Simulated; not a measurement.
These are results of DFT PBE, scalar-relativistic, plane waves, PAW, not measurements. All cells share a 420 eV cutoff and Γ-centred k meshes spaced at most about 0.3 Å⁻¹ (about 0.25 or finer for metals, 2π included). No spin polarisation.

Each guess is relaxed in cell and atoms at zero pressure, on a coarse mesh first where it starts far from rest and then on a converged one. The steps can't lower the symmetry of the start, but it can rise. Energies are static (0 K, no zero-point motion).

Two unrelaxed guesses for Al3Cu2:

A.

```
Al Cu
1.0
     0.00000    1.96215    9.81073
     1.88085    0.00000    9.81073
     1.88085    1.96215    0.00000
Al Cu
3 2
Direct
  0.40000 0.40000 0.60000
  0.00000 0.00000 0.00000
  0.60000 0.60000 0.40000
  0.80000 0.80000 0.20000
  0.20000 0.20000 0.80000
```

B.

```
Al Cu
1.0
     2.74287    0.00000    0.00000
    -1.37144    2.37540    0.00000
     0.00000    0.00000   22.22819
Al Cu
6 4
Direct
  0.33333 0.66667 0.05000
  0.33333 0.66667 0.25000
  0.33333 0.66667 0.45000
  0.66667 0.33333 0.75000
  0.66667 0.33333 0.95000
  0.66667 0.33333 0.55000
  0.33333 0.66667 0.65000
  0.33333 0.66667 0.85000
  0.66667 0.33333 0.15000
  0.66667 0.33333 0.35000
```

Task: Do they relax into the same structure? If not, which is lower?

Result: No. A ends lower, by 19 meV/atom. A: Fmmm at 14.5 Å³/atom → I4/mmm at 14.4 Å³/atom; B: P6_3/mmc at 14.5 Å³/atom → P6_3/mmc at 14.4 Å³/atom. Counting all near atoms (those within 1.25 times the shortest distance at each site), the end of A and the end of B both have Al 12, Cu 12. End of A. Conventional cell: a = 2.789 Å, c = 18.516 Å. Around Al on a site of symmetry 4mm lie 4 Cu at 2.58 Å, 8 Al at 2.79–2.91 Å and 1 Cu at 3.33 Å; Al on a site of symmetry 4/mmm has 12 Al at 2.79–2.91 Å; Cu has 4 Al at 2.58 Å, 4 Cu at 2.58 Å, 4 Cu at 2.79 Å and 1 Al at 3.33 Å. End of B. Conventional cell: a = 2.827 Å, c = 20.803 Å. Al on a site of symmetry 3m is surrounded by 3 Cu at 2.61 Å and 9 Al at 2.83 Å; around Al on a site of symmetry -6m2 lie 6 Cu at 2.59 Å and 6 Al at 2.83 Å; Cu is surrounded by 6 Al at 2.59–2.61 Å and 6 Cu at 2.83 Å.

Ends held by symmetry can be saddle points. Neither end is the lowest form computed: that has space group P-3m1 (No. 164), is reached from a Materials Project cell and lies 84 meV/atom below the better end. The k mesh leaves some 4 meV/atom of noise in the energy of each metallic cell. Some structure types and database cells were kept out of the candidates from the start, so a known form may be missing.
